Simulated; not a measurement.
## The 2H-MoS2 monolayer between two gates

Aim: charge, voltage and capacitance of the 2H-MoS2 monolayer in a field-effect set-up.

Program: an electronic-structure code. Level of theory: plane-wave DFT, PBE-D3(BJ), built-in PAW, in the first sound run; inputs show where later runs differ. Results are calculated unless marked as measured.

**1. The structure**

The cell holds 3 atoms: 2 S and 1 Mo. Cell: a = 3.180 Å, b = 3.180 Å, c = 37.563 Å, α = 90.0°, β = 90.0°, γ = 120.0°. Vacuum lies along c.

**2. Relaxation**

The starting cell is a guess, so the in-plane lattice and the atoms are relaxed first, with the slab cut off from its images along the normal.

input.yaml

```yaml
crystal:
  lattice:
    - [3.18, 0.0, 0.0]
    - [-1.59, 2.753960784, 0.0]
    - [0.0, 0.0, 37.5625977373]
  atoms:
    - { symbol: S, position: [0.3333333333, 0.6666666667, 0.4565711914] }
    - { symbol: Mo, position: [0.0, 0.0, 0.5] }
    - { symbol: S, position: [0.3333333333, 0.6666666667, 0.5434288086] }
  periodic: [true, true, false]
kpoints:
  mp_grid: { grid: [12, 12, 1] }
hamiltonian:
  xc: pbe
  dispersion: d3bj
scf:
  occupations: { method: fermi_dirac, width: 0.05 }
  convergence: { dr2_threshold: 1.0e-09 }
relax:
  f_tol: 0.004
  max_steps: 90
  cell: {}
output:
  write_potential: true
  write_density: true
  volumetric_format: npy
```

Started as:

```sh
> dft run input.yaml --threads 4 --pin off --max-ram 6144MiB --backend cpu --events-out ev --progress --plain --runs-dir out
```

Numbers of over 12 decimals in the logs are rounded to 6 here.

The program printed:

```text
Warning: relax.cell: scf.convergence.dr2_threshold = 1e-9 eV is looser than the 1.70554844603e-10 eV advised for a relaxation that steers and ends on the stress (1e-10 eV for each atom of the cell: 3, times the square of relax.cell.stress_2d_tol = 0.05 N/m over 13.3 Å (the atoms' height at the walk's start and 5 Å past either face), 3.770e-2 GPa, over a crystal's default 0.05). What an SCF threshold leaves in a stress goes as its square root, and in the free energy as the threshold itself, and one threshold admits the most on a small cell: [figures from the program's tests cut] Set scf.convergence.dr2_threshold to 1.70554844603e-10 eV or tighter. [rest of the remark cut]
Engine: dft, aarch64-unknown-linux-gnu
Pseudopotentials: kind: paw
Pseudopotential: S, paw, valence charge 6, recommended cutoff 420 eV (normal), S.paw
Pseudopotential: Mo, paw, valence charge 14, recommended cutoff 420 eV (normal), Mo.paw
Functional definition: PBE
  parameter kappa = 0.804
  parameter beta = 0.066725
  exchange = pbe_x(kappa = kappa, mu = beta*pi^2/3)
  correlation = pbe_c(beta = beta)
Crystal: 3 atoms, lattice volume = 328.958 Å³
Basis set: ecut = 420 eV, 6497 PW (Γ), exchange–correlation on 48×48×512 points (8 copies of the dense FFT grid, shifted against one another)
Bands: 17, of which v1, the nominal top of the filled ones, is band 13 counted from 1 (12 counted from 0)
Symmetry: 12 space group operations
Space group: P-6m2 (ITA 187), of the structure as read, at distance tolerance 6.9e-5 Å
k-points: 19 of 144 (time reversal used)
Non-local potential: S, projectors of the file, l = 0: 2, l = 1: 2, l = 2: 2
Non-local potential: Mo, projectors of the file, l = 0: 3, l = 1: 2, l = 2: 2, l = 3: 1
PAW form: soft (Blöchl's): semilocal exchange-correlation on the pseudo side does not see the compensation charge
PAW one-centre angular grid: S, 110 points (default); XC on 64 Gauss nodes
PAW one-centre angular grid: Mo, 590 points (default); XC on 64 Gauss nodes
Initial density: superposition of atomic densities (neutral atoms: chi_scale 0, normalization atom), corrected by the library's trained network
Initial wavefunctions: pseudopotential atomic-orbital guess
Functional: x = pbe(κ = 0.804, μ = 0.219515), c = pbe(β = 0.066725)
SCF iter   1: F=—  HF=-6763.655606 eV  |F-HF|=—  |Δ(HF+E_count)|=         —  Δρ=2.19e-3  dr2=5.10e-3  ethr=1.77e-3  ⟨swp⟩=15.3  Hψ=3266  notcnv=0
preconditioner: auto → Resta (q_TF=auto, 1.787 Å⁻¹)  ε∞=2.3  [insulator: Δε(μ)=1.673 eV  Ē_g=7.767 eV  σ=0.050 eV  W_gap=1.00  n_scr=20 (ndim 8)  ℏωp=8.7 eV  f_vac=0.805  D(μ)=0.00/eV (n_scr^D=0)  ε∞_Penn≈2.3  vacuum switching on, ρ_ref=4.4e-3 e/Å³]
SCF iter   2: F=—  HF=-6763.662301 eV  |F-HF|=—  |Δ(HF+E_count)|=   6.69e-3  Δρ=1.27e-3  dr2=3.55e-3  ethr=1.96e-5  ⟨swp⟩=3.5  Hψ=1023  notcnv=0
SCF iter   3: F=—  HF=-6763.665080 eV  |F-HF|=—  |Δ(HF+E_count)|=   2.78e-3  Δρ=9.82e-4  dr2=6.60e-3  ethr=1.36e-5  ⟨swp⟩=3.1  Hψ=610  notcnv=0
SCF iter   4: F=—  HF=-6763.664976 eV  |F-HF|=—  |Δ(HF+E_count)|=   1.04e-4  Δρ=7.32e-5  dr2=1.16e-5  ethr=1.36e-5  ⟨swp⟩=2.9  Hψ=472  notcnv=0
SCF iter   5: F=—  HF=-6763.665045 eV  |F-HF|=—  |Δ(HF+E_count)|=   6.91e-5  Δρ=3.05e-5  dr2=1.96e-6  ethr=4.47e-8  ⟨swp⟩=4.1  Hψ=862  notcnv=0
SCF iter   6: F=—  HF=-6763.665047 eV  |F-HF|=—  |Δ(HF+E_count)|=   2.16e-6  Δρ=5.22e-6  dr2=9.72e-8  ethr=7.54e-9  ⟨swp⟩=3.4  Hψ=688  notcnv=0
SCF iter   7: F=—  HF=-6763.665047 eV  |F-HF|=—  |Δ(HF+E_count)|=   1.50e-7  Δρ=2.16e-6  dr2=1.97e-8  ethr=3.74e-10  ⟨swp⟩=4.0  Hψ=786  notcnv=0
SCF iter   8: F=-6763.665047 eV  HF=-6763.665047 eV  |F-HF|=2.82e-9  |Δ(HF+E_count)|=   3.80e-8  Δρ=4.03e-7  dr2=8.23e-10  ethr=3.85e-12  ⟨swp⟩=11.5  Hψ=3189  notcnv=0
SCF 1 converged in 8 iterations: F = -6763.665047 eV  dr2 = 8.23e-10
  greatest PAW one-centre occupation: 0.998 electrons in one spin orbital (limit 2), on the Mo atom at site 1 (counted from 0), in its partial waves of l = 0
relax step   1: F+E_penalty+E_count = -6763.66504704 eV  Δ(F+E_penalty+E_count) = +0.000e0 eV  max|allowed force component| = 1.241e0 eV/Å  Δτ_max = 0.0000 Å  P = -3.672 N/m  Ω = 328.958 Å³  fix = [c, alpha, beta]  reactions: c -0.000 N/m  (8 SCF iters, accepted)
Crystal: 3 atoms, lattice volume = 329.157 Å³
Initial density: handed on by an earlier stage of this run
Initial wavefunctions: those handed on with the density
iter 1 solved again at ethr=2.15e-4 eV; its pass at ethr=3.10e-3 eV (dr2=5.58e-2 eV) is discarded
SCF iter   1: F=—  HF=-6763.735664 eV  |F-HF|=—  |Δ(HF+E_count)|=         —  Δρ=3.84e-3  dr2=6.72e-2  ethr=2.15e-4  ⟨swp⟩=2.3  Hψ=2990  notcnv=0
eigensolver tolerance schedule calibrated: the retry pair's looser diagonalisation under-reported the residual by θ = 0.17 (0.15/decade); ethr = c·dr2/N_el runs at the constant in force after the calibration composes with the one it found (an armed cap, an earlier calibration), c = 4.7e-2
preconditioner: auto → Resta (q_TF=auto, 1.787 Å⁻¹)  ε∞=2.1  [insulator: Δε(μ)=1.328 eV  Ē_g=8.176 eV  σ=0.050 eV  W_gap=1.00  n_scr=20 (ndim 8)  ℏωp=8.7 eV  f_vac=0.813  D(μ)=0.00/eV (n_scr^D=0)  ε∞_Penn≈2.1  vacuum switching on, ρ_ref=4.8e-3 e/Å³]
SCF iter   2: F=—  HF=-6763.733325 eV  |F-HF|=—  |Δ(HF+E_count)|=   2.34e-3  Δρ=2.88e-3  dr2=6.35e-2  ethr=1.21e-4  ⟨swp⟩=3.8  Hψ=811  notcnv=0
SCF iter   3: F=—  HF=-6763.724248 eV  |F-HF|=—  |Δ(HF+E_count)|=   9.08e-3  Δρ=1.33e-3  dr2=5.45e-3  ethr=1.14e-4  ⟨swp⟩=3.3  Hψ=685  notcnv=0
SCF iter   4: F=—  HF=-6763.723420 eV  |F-HF|=—  |Δ(HF+E_count)|=   8.29e-4  Δρ=3.10e-4  dr2=2.79e-4  ethr=9.78e-6  ⟨swp⟩=3.5  Hψ=793  notcnv=0
SCF iter   5: F=—  HF=-6763.723401 eV  |F-HF|=—  |Δ(HF+E_count)|=   1.85e-5  Δρ=6.62e-5  dr2=1.14e-5  ethr=5.00e-7  ⟨swp⟩=3.5  Hψ=701  notcnv=0
SCF iter   6: F=—  HF=-6763.723373 eV  |F-HF|=—  |Δ(HF+E_count)|=   2.84e-5  Δρ=1.22e-5  dr2=6.95e-7  ethr=2.05e-8  ⟨swp⟩=3.6  Hψ=711  notcnv=0
SCF iter   7: F=—  HF=-6763.723379 eV  |F-HF|=—  |Δ(HF+E_count)|=   6.19e-6  Δρ=4.89e-6  dr2=6.78e-8  ethr=1.25e-9  ⟨swp⟩=3.3  Hψ=670  notcnv=0
SCF iter   8: F=—  HF=-6763.723379 eV  |F-HF|=—  |Δ(HF+E_count)|=   1.47e-8  Δρ=6.66e-7  dr2=1.11e-9  ethr=1.22e-10  ⟨swp⟩=3.0  Hψ=698  notcnv=0
SCF iter   9: F=-6763.723379 eV  HF=-6763.723379 eV  |F-HF|=1.33e-10  |Δ(HF+E_count)|=  5.63e-10  Δρ=2.34e-7  dr2=1.70e-10  ethr=1.79e-12  ⟨swp⟩=12.7  Hψ=2738  notcnv=0
SCF 2 converged in 9 iterations: F = -6763.723379 eV  dr2 = 1.70e-10
relax step   2: F+E_penalty+E_count = -6763.72337909 eV  Δ(F+E_penalty+E_count) = -5.833e-2 eV  max|allowed force component| = 8.335e-1 eV/Å  Δτ_max = 0.1147 Å  P = +0.213 N/m  Ω = 329.157 Å³  energy of the carried Pulay correction = -3.363e-6 eV  fix = [c, alpha, beta]  reactions: c +0.000 N/m  (9 SCF iters, accepted)
Crystal: 3 atoms, lattice volume = 324.153 Å³
Basis set: ecut = 420 eV, 6269 PW (Γ), exchange–correlation on 48×48×512 points (8 copies of the dense FFT grid, shifted against one another)
iter 1 solved again at ethr=4.52e-5 eV; its pass at ethr=3.10e-3 eV (dr2=1.18e-2 eV) is discarded
SCF iter   1: F=—  HF=-6763.766190 eV  |F-HF|=—  |Δ(HF+E_count)|=         —  Δρ=1.79e-3  dr2=1.05e-2  ethr=4.52e-5  ⟨swp⟩=3.3  Hψ=3219  notcnv=0
preconditioner: auto → Resta (q_TF=auto, 1.792 Å⁻¹)  ε∞=2.2  [insulator: Δε(μ)=1.793 eV  Ē_g=8.119 eV  σ=0.050 eV  W_gap=1.00  n_scr=20 (ndim 8)  ℏωp=8.8 eV  f_vac=0.808  D(μ)=0.00/eV (n_scr^D=0)  ε∞_Penn≈2.2  vacuum switching on, ρ_ref=4.8e-3 e/Å³]
SCF iter   2: F=—  HF=-6763.765211 eV  |F-HF|=—  |Δ(HF+E_count)|=   9.80e-4  Δρ=1.10e-3  dr2=8.70e-3  ethr=4.04e-5  ⟨swp⟩=2.5  Hψ=606  notcnv=0
SCF iter   3: F=—  HF=-6763.764195 eV  |F-HF|=—  |Δ(HF+E_count)|=   1.02e-3  Δρ=6.98e-4  dr2=2.08e-3  ethr=3.35e-5  ⟨swp⟩=3.1  Hψ=592  notcnv=0
SCF iter   4: F=—  HF=-6763.763946 eV  |F-HF|=—  |Δ(HF+E_count)|=   2.49e-4  Δρ=3.27e-4  dr2=4.36e-4  ethr=8.00e-6  ⟨swp⟩=1.7  Hψ=410  notcnv=0
SCF iter   5: F=—  HF=-6763.763897 eV  |F-HF|=—  |Δ(HF+E_count)|=   4.90e-5  Δρ=5.59e-5  dr2=8.28e-6  ethr=1.68e-6  ⟨swp⟩=3.3  Hψ=589  notcnv=0
SCF iter   6: F=—  HF=-6763.763910 eV  |F-HF|=—  |Δ(HF+E_count)|=   1.30e-5  Δρ=3.31e-5  dr2=8.98e-6  ethr=3.18e-8  ⟨swp⟩=3.4  Hψ=733  notcnv=0
SCF iter   7: F=—  HF=-6763.763906 eV  |F-HF|=—  |Δ(HF+E_count)|=   4.05e-6  Δρ=1.64e-5  dr2=2.48e-6  ethr=3.18e-8  ⟨swp⟩=1.7  Hψ=407  notcnv=0
SCF iter   8: F=—  HF=-6763.763909 eV  |F-HF|=—  |Δ(HF+E_count)|=   3.13e-6  Δρ=2.30e-6  dr2=2.57e-8  ethr=9.53e-9  ⟨swp⟩=2.7  Hψ=553  notcnv=0
SCF iter   9: F=—  HF=-6763.763909 eV  |F-HF|=—  |Δ(HF+E_count)|=   2.91e-9  Δρ=9.12e-7  dr2=7.47e-9  ethr=9.89e-11  ⟨swp⟩=3.9  Hψ=801  notcnv=0
SCF iter  10: F=-6763.763909 eV  HF=-6763.763909 eV  |F-HF|=1.82e-11  |Δ(HF+E_count)|=  8.87e-10  Δρ=1.60e-7  dr2=4.19e-11  ethr=3.85e-12  ⟨swp⟩=11.4  Hψ=2997  notcnv=0
SCF 3 converged in 10 iterations: F = -6763.763909 eV  dr2 = 4.19e-11
relax step   3: F+E_penalty+E_count = -6763.76390936 eV  Δ(F+E_penalty+E_count) = -4.053e-2 eV  max|allowed force component| = 7.470e-2 eV/Å  Δτ_max = 0.0539 Å  P = -0.294 N/m  Ω = 324.153 Å³  energy of the carried Pulay correction = +8.195e-5 eV  fix = [c, alpha, beta]  reactions: c -0.000 N/m  (10 SCF iters, accepted)
[...]
relax step   4: F+E_penalty+E_count = -6763.76428087 eV  Δ(F+E_penalty+E_count) = -3.715e-4 eV  max|allowed force component| = 5.215e-3 eV/Å  Δτ_max = 0.0029 Å  P = -0.025 N/m  Ω = 323.648 Å³  energy of the carried Pulay correction = +9.064e-5 eV  fix = [c, alpha, beta]  reactions: c -0.000 N/m  (7 SCF iters, accepted)
[...]
relax step   5: F+E_penalty+E_count = -6763.76428397 eV  Δ(F+E_penalty+E_count) = -3.100e-6 eV  max|allowed force component| = 4.451e-5 eV/Å  Δτ_max = 0.0002 Å  P = +0.000 N/m  Ω = 323.592 Å³  energy of the carried Pulay correction = +9.161e-5 eV  fix = [c, alpha, beta]  reactions: c +0.000 N/m  (5 SCF iters, accepted)
Initial wavefunctions: pseudopotential atomic-orbital guess (no wavefunctions were taken with the density)
iter 1 solved again at ethr=1.41e-7 eV; its pass at ethr=3.10e-3 eV (dr2=3.68e-5 eV) is discarded
SCF iter   1: F=—  HF=-6763.764191 eV  |F-HF|=—  |Δ(HF+E_count)|=         —  Δρ=9.02e-6  dr2=3.88e-8  ethr=1.41e-7  ⟨swp⟩=6.7  Hψ=5189  notcnv=0
SCF iter   2: F=—  HF=-6763.764190 eV  |F-HF|=—  |Δ(HF+E_count)|=   9.41e-7  Δρ=4.36e-6  dr2=9.22e-9  ethr=1.49e-10  ⟨swp⟩=4.3  Hψ=952  notcnv=0
SCF iter   3: F=—  HF=-6763.764190 eV  |F-HF|=—  |Δ(HF+E_count)|=   8.84e-9  Δρ=1.45e-6  dr2=1.64e-8  ethr=3.54e-11  ⟨swp⟩=2.6  Hψ=628  notcnv=0
SCF iter   4: F=-6763.764190 eV  HF=-6763.764190 eV  |F-HF|=1.35e-10  |Δ(HF+E_count)|=   2.00e-9  Δρ=4.78e-7  dr2=7.21e-10  ethr=3.85e-12  ⟨swp⟩=14.1  Hψ=3468  notcnv=0
SCF 6 converged in 4 iterations: F = -6763.764190 eV  dr2 = 7.21e-10
relax step   6: F+E_penalty+E_count = -6763.76418964 eV  Δ(F+E_penalty+E_count) = +9.433e-5 eV  max|allowed force component| = 7.379e-5 eV/Å  Δτ_max = 0.0000 Å  P = +0.001 N/m  Ω = 323.592 Å³  fix = [c, alpha, beta]  reactions: c +0.000 N/m  stress off target by 7.91e-4 N/m on what of the cell is left free  SCF on the basis re-selected at this cell (its energy is not comparable with the rows above)  (4 SCF iters)
basis re-selected at this cell: Δ(F+E_penalty+E_count) = +9.433e-5 eV, ΔP = +0.001 N/m vs the last step (what re-selecting the basis moved, of the pressure what is left beyond the Pulay correction that the steps carried, after the strain that the cell walked since its last selection, with what the two solves' SCF thresholds leave and, on support functions, any second-order correction that the steps lacked; it is no m [...]
WARN: The output density's exchange-correlation potential varies sharply where the density is thin. Do not read a vacuum level from v_tot or v_xc, or from such a field of the output density. On a cell that repeats whose density bears no net charge and no dipole along the vacuum's axis use v_es (v_loc + v_h of the components); under efield.dipole_correction with no amplitude use v_es + v_field, which holds any externa [...]
SCF converged after 4 iterations
Free energy (F): -6763.764190 eV
Harris-Foulkes:  -6763.764190 eV  (|F-HF|=1.35e-10)
Internal energy: -6763.764190 eV  (E = F + TS)
E sigma→0 (E₀):  -6763.764190 eV
Fermi energy:    -5.027399 eV
--- Per-component energies (eV) ---
  E_band       = -575.832499
  E_kinetic    = 656.248178
  E_local      = -58301.242239  (includes V_loc(G=0)·N_el)
  E_nonlocal   = 199.139665
  E_hartree    = 28714.208775
  E_xc         = -378.541045
  E_vxc        = -405.026635  (∫ρ·V_xc dr)
  E_paw        = -4401.551067  (= ΣΔE_a)
  E_vpaw       = -153.366674  (= ΣTr[D̂ρ^β])
  E_aug_tail   = 0.000039  (compensation charges beyond the density's cutoff)
  E_ewald      = 26748.930784
  E_disp       = -0.957280  (pairwise vdW)
  E_smearing   = -0.000000  (= −TS)
  E_closure    = -0.000000  (closes the sum)
  Σ components = -6763.764190   (vs F -6763.764190, Δ=0.00e0)
--- Forces (eV/Å), atoms counted from 1 ---
  atom   1  S     -0.00000000     0.00000000    -0.00007379
  atom   2  Mo     0.00000000     0.00000000     0.00000000
  atom   3  S     -0.00000000     0.00000000     0.00007379
  max |Σ_I F_I| component: 9.25e-17 eV/Å
--- 2D stress c σ (N/m, compression-positive) ---
        0.000791      -0.000000       0.000000
       -0.000000       0.000791       0.000000
        0.000000       0.000000       0.000000
  P = ½ c Tr σ = 0.0008 N/m
--- Band table (eV; the first three rows and the last of 19) ---
  k-point 0: bands = [... 9 lower, -7.7731, -7.3687, -7.3687, -6.0020, -3.0807, -3.0807, -2.8444, -2.8444]
  k-point 1: bands = [... 9 lower, -8.2250, -7.5374, -7.0815, -6.0452, -3.2195, -3.1413, -2.9637, -2.8979]
  k-point 2: bands = [... 9 lower, -8.0736, -7.9340, -7.0101, -6.2590, -3.6122, -3.2788, -3.2391, -2.4822]
  k-point 18: bands = [... 9 lower, -9.4712, -8.8378, -8.1194, -5.9204, -4.1433, -2.8844, -2.3041, -0.9168]
  the weakly bound empty levels are not read free of the cell's end (no_gap_told)
--- Relaxed structure (5 steps of the walk, 5 accepted, 1 SCFs on fresh bases) ---
  F+E_penalty+E_count = -6763.76418964 eV   max|allowed force component| = 7.379e-5 eV/Å   (the final SCF, on the basis selected at the relaxed cell)
  cell:  # Å, volume = 323.5916 Å³
    - [3.153955, 0, 0]
    - [-1.576977, 2.731405, 0]
    - [0, 0, 37.5625977373]
  atoms:
    - { symbol: S, position: [0.333333, 0.666667, 0.458271] }
    - { symbol: Mo, position: [0, -2.878355989888597e-17, 0.500000] }
    - { symbol: S, position: [0.333333, 0.666667, 0.541729] }
```

Elapsed: 17 s, on 4 threads of Arm Neoverse V2, shared host; peak memory 0.59 GiB.

Relaxation path:

| step | energy less that of the first step (eV) | largest force component (eV/Å) | volume (Å³) |
| --- | --- | --- | --- |
| 1 | 0.0000 | 1.2410 | 328.96 |
| 2 | -0.0583 | 0.8335 | 329.16 |
| 3 | -0.0989 | 0.0747 | 324.15 |
| 4 | -0.0992 | 0.0052 | 323.65 |
| 5 | -0.0992 | 0.0000 | 323.59 |
| 6* | -0.0991 | 0.0001 | 323.59 |

Relaxation steps marked * repeat the geometry before them on a plane-wave basis chosen anew for their cell, so energy and pressure can jump there.

The run keeps the 12 symmetry operations that it works with, so distortions that break them were not tested.

| cell as run | before | after | change |
| --- | --- | --- | --- |
| a (Å) | 3.180 | 3.154 | -0.8 % |
| b (Å) | 3.180 | 3.154 | -0.8 % |

The atoms that moved most (Å, along periodic axes as changes of fractional coordinates times the final cell, across vacuum about the mean position):

| atom | dx | dy | dz | length |
| --- | --- | --- | --- | --- |
| S1 | 0.000 | 0.000 | 0.064 | 0.064 |
| S3 | 0.000 | 0.000 | -0.064 | 0.064 |

Final coordinates:

```cif
data_structure
_symmetry_space_group_name_H-M 'P 1'
_symmetry_Int_Tables_number 1
_cell_length_a 3.1540
_cell_length_b 3.1540
_cell_length_c 37.5626
_cell_angle_alpha 90.000
_cell_angle_beta 90.000
_cell_angle_gamma 120.000
_cell_volume 323.59
loop_
_atom_site_label
_atom_site_type_symbol
_atom_site_fract_x
_atom_site_fract_y
_atom_site_fract_z
_atom_site_occupancy
S1 S 0.33333 0.66667 0.45827 1
Mo2 Mo 0.00000 0.00000 0.50000 1
S3 S 0.33333 0.66667 0.54173 1
```

The lattice constant a goes from 3.180 to 3.154 Å.

(Continued in part 2 of 4.)

[Logs are printed without paths, hosts, clocks, repeated set-up lines and the standing remarks that a program may print on its own settings, such as how far it seeks lower states.]

[Hosts, paths, dates, database ids (printed as entryN), source tags and the programs' standing remarks are cut or masked in the printed files.]

[Maps of the electrostatic potential energy from the program leave out the sawtooth potential of an applied field or a dipole correction, so their vacuum need not be flat; planar profiles and work functions include it.]
